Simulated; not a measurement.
# Cl started on an O site in rocksalt MgO, 64 atoms, charge +1

All numbers come from an electronic-structure code (PAW, plane waves, no spin–orbit coupling) at the single k point (¼, ¼, ¼) without its symmetry partners. The atoms were relaxed with PBEsol in a fixed cell; other functionals are single points on those atoms unless said otherwise. The valence top and gap of the host come from its small cell on a dense mesh, with the band extrema sought between the mesh points, lined up by the mean potential, PBEsol gap 4.62 eV, HSE06 gap 6.46 eV. The charge correction uses an assumed dielectric constant of 9.8.

Relaxed structure:

```yaml
crystal:
  lattice:
    - [8.42881, 0.00000, 0.00000]
    - [0.00000, 8.42881, 0.00000]
    - [0.00000, 0.00000, 8.42881]
  atoms:
    - { symbol: O, position: [0.24997, 0.00062, 0.00029] }
    - { symbol: O, position: [0.24996, 0.00061, 0.50029] }
    - { symbol: O, position: [0.24997, 0.50062, 0.00029] }
    - { symbol: O, position: [0.74996, 0.00061, 0.00030] }
    - { symbol: O, position: [0.74997, 0.00062, 0.50030] }
    - { symbol: O, position: [0.74996, 0.50062, 0.00030] }
    - { symbol: O, position: [0.74996, 0.50061, 0.50030] }
    - { symbol: O, position: [0.00040, 0.25105, 0.00029] }
    - { symbol: O, position: [0.99991, 0.25057, 0.50029] }
    - { symbol: O, position: [0.00040, 0.75018, 0.00031] }
    - { symbol: O, position: [0.99992, 0.75067, 0.50030] }
    - { symbol: O, position: [0.49953, 0.25105, 0.00029] }
    - { symbol: O, position: [0.50001, 0.25057, 0.50029] }
    - { symbol: O, position: [0.49953, 0.75019, 0.00030] }
    - { symbol: O, position: [0.50002, 0.75066, 0.50030] }
    - { symbol: O, position: [0.00040, 0.00060, 0.25073] }
    - { symbol: O, position: [0.00040, 0.00061, 0.74987] }
    - { symbol: O, position: [0.99991, 0.50061, 0.25024] }
    - { symbol: O, position: [0.99991, 0.50062, 0.75034] }
    - { symbol: O, position: [0.49951, 0.00062, 0.25073] }
    - { symbol: O, position: [0.49953, 0.00062, 0.74984] }
    - { symbol: O, position: [0.50001, 0.50062, 0.25025] }
    - { symbol: O, position: [0.50000, 0.50063, 0.75035] }
    - { symbol: O, position: [0.24996, 0.25056, 0.25024] }
    - { symbol: O, position: [0.24996, 0.25057, 0.75034] }
    - { symbol: O, position: [0.24996, 0.75066, 0.25025] }
    - { symbol: O, position: [0.24996, 0.75067, 0.75034] }
    - { symbol: O, position: [0.74994, 0.25105, 0.25073] }
    - { symbol: O, position: [0.74996, 0.25105, 0.74985] }
    - { symbol: O, position: [0.74995, 0.75018, 0.25073] }
    - { symbol: O, position: [0.74997, 0.75017, 0.74986] }
    - { symbol: Cl, position: [0.24996, 0.50061, 0.50029] }
    - { symbol: Mg, position: [0.99862, 0.00061, 0.00029] }
    - { symbol: Mg, position: [0.99553, 0.00059, 0.50029] }
    - { symbol: Mg, position: [0.99553, 0.50061, 0.00026] }
    - { symbol: Mg, position: [0.97699, 0.50060, 0.50029] }
    - { symbol: Mg, position: [0.50130, 0.00063, 0.00030] }
    - { symbol: Mg, position: [0.50440, 0.00064, 0.50030] }
    - { symbol: Mg, position: [0.50440, 0.50062, 0.00032] }
    - { symbol: Mg, position: [0.52293, 0.50064, 0.50031] }
    - { symbol: Mg, position: [0.24996, 0.24618, 0.00026] }
    - { symbol: Mg, position: [0.24995, 0.22764, 0.50027] }
    - { symbol: Mg, position: [0.24996, 0.75505, 0.00032] }
    - { symbol: Mg, position: [0.25000, 0.77358, 0.50032] }
    - { symbol: Mg, position: [0.74995, 0.24928, 0.00028] }
    - { symbol: Mg, position: [0.74992, 0.24618, 0.50029] }
    - { symbol: Mg, position: [0.74997, 0.75195, 0.00030] }
    - { symbol: Mg, position: [0.74999, 0.75505, 0.50031] }
    - { symbol: Mg, position: [0.24995, 0.00058, 0.24586] }
    - { symbol: Mg, position: [0.24996, 0.00064, 0.75473] }
    - { symbol: Mg, position: [0.24995, 0.50060, 0.22732] }
    - { symbol: Mg, position: [0.24998, 0.50063, 0.77326] }
    - { symbol: Mg, position: [0.74995, 0.00060, 0.24896] }
    - { symbol: Mg, position: [0.74997, 0.00062, 0.75164] }
    - { symbol: Mg, position: [0.74994, 0.50061, 0.24586] }
    - { symbol: Mg, position: [0.74998, 0.50062, 0.75473] }
    - { symbol: Mg, position: [0.99967, 0.25033, 0.25001] }
    - { symbol: Mg, position: [0.99969, 0.25034, 0.75056] }
    - { symbol: Mg, position: [0.99969, 0.75088, 0.25003] }
    - { symbol: Mg, position: [0.99970, 0.75089, 0.75057] }
    - { symbol: Mg, position: [0.50022, 0.25034, 0.25001] }
    - { symbol: Mg, position: [0.50023, 0.25035, 0.75057] }
    - { symbol: Mg, position: [0.50023, 0.75089, 0.25002] }
    - { symbol: Mg, position: [0.50025, 0.75090, 0.75059] }
```

Chemical potentials μ are those of reference phases of the elements at zero temperature by the same functional (the usual solids, diamond for C, grey Sn, and the molecules H2, N2, O2, F2, Cl2, Br2 and S8).

```
functional  E(defect) − E(host) − Σ nμ + q·E_VBM (eV)  monopole (eV)  alignment (eV)  formation energy at E_F = VBM (eV)  moment (μB)             wall time, shared host
    PBEsol                                       1.84           0.25           -0.01                                2.08  0 (no spin)  7.8 s on NVIDIA H100 (relaxation)
```

Estimate the formation energy and moment that HSE06 gives on these atoms.

1.12 eV at E_F = VBM (0.87 eV before the monopole term 0.25 eV and the alignment 0.00 eV), moment 0 (no spin).

How does the monopole term follow by hand for this cubic cell?

q²·α·e²/(4πε₀)/(2εL) with the Madelung constant α = 2.837 and e²/4πε₀ = 14.40 eV·Å: 1 × 2.837 × 14.40 / (2 × 9.8 × 8.429) = 0.25 eV.

HSE06 one-electron levels near the gap (the ten most localised at most), from the host's valence top, not corrected for the charge's images:

```tsv
level (eV)	spin	filling	atoms sharing it	element of the atom with most weight
-0.29	both	2.00	30.5	spread
-0.29	both	2.00	30.5	spread
-0.28	both	2.00	20.6	spread
-0.22	both	2.00	25.8	spread
-0.21	both	2.00	29.1	spread
-0.21	both	2.00	29.1	spread
0.11	both	2.00	33.8	spread
0.11	both	2.00	33.8	spread
```

All elements are taken at their own reference at once; growth conditions shift these energies, within the limits that competing phases set.

One k point and a cell of this size can leave errors of several tenths of an eV in such numbers.
